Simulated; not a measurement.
The guess for B₆N was proposed by analogy with related compounds (R-3m, No. 166). Its size is a guess.

```cif
data_structure
_symmetry_space_group_name_H-M 'R-3m:H'
_symmetry_Int_Tables_number 166
_cell_length_a 5.4570
_cell_length_b 5.4570
_cell_length_c 12.5000
_cell_angle_alpha 90.000
_cell_angle_beta 90.000
_cell_angle_gamma 120.000
_cell_volume 322.37
loop_
_atom_site_label
_atom_site_type_symbol
_atom_site_symmetry_multiplicity
_atom_site_Wyckoff_symbol
_atom_site_fract_x
_atom_site_fract_y
_atom_site_fract_z
_atom_site_occupancy
B1 B 18 h 0.64200 0.82100 0.02600 1
B2 B 18 h 0.55767 0.44233 0.44133 1
N1 N 6 c 0.33333 0.66667 0.04367 1
```

The calculation used DFT PBE, scalar-relativistic, plane waves, PAW. Cutoff 420 eV, Gaussian smearing, Γ-centred meshes. Cell and atoms relax first on a coarse mesh, the cell is then made exact in the group found at 0.06 to 0.08 Å, and last on a converged mesh; the steps can't lower the symmetry of their start. No spin polarisation.

A guess keeps its type if space group and coordination stay and the shape of the cell changes little (axis ratios within about 15 %, angles within 6°); the volume may change.

Question: Will the relaxed cell still be of the starting type?

Answer: It keeps its type. The symmetry stays R-3m (No. 166). The volume per atom shrinks by 2.7 %, from 7.7 to 7.5 Å³. The shortest distance stays 1.48 Å (B–N). The ratio c/a of the conventional cell changes by a factor of 0.98. Counting neighbours within 15 % of an atom's shortest distance, the start has B 1/6, N 3 and the end B 1/6, N 3.

The last run used a 6×6×6 mesh for its 14-atom cell and Gaussian smearing of 0.10 eV. A later test with randomly moved atoms came back to the same energy, though modes that don't fit the test's cell weren't probed.

In counts of neighbours, a slash parts the counts of unlike sites.

Wall times with 14 atoms in the input, where recorded: PBE single point (2 runs), 66 to 67 s each; PBE cell relaxation (2 runs), 68 to 81 s each. They ran on one thread of Intel Xeon at 2.5 GHz (Skylake/Cascade Lake). Launch command: `dft run input.yaml --threads 1 --pin off --max-ram 2560MiB --backend cpu --events-out ev --progress --plain --runs-dir out`. The times give a sense of scale, and aren't a controlled comparison. The hosts were shared, and the program was a development build.
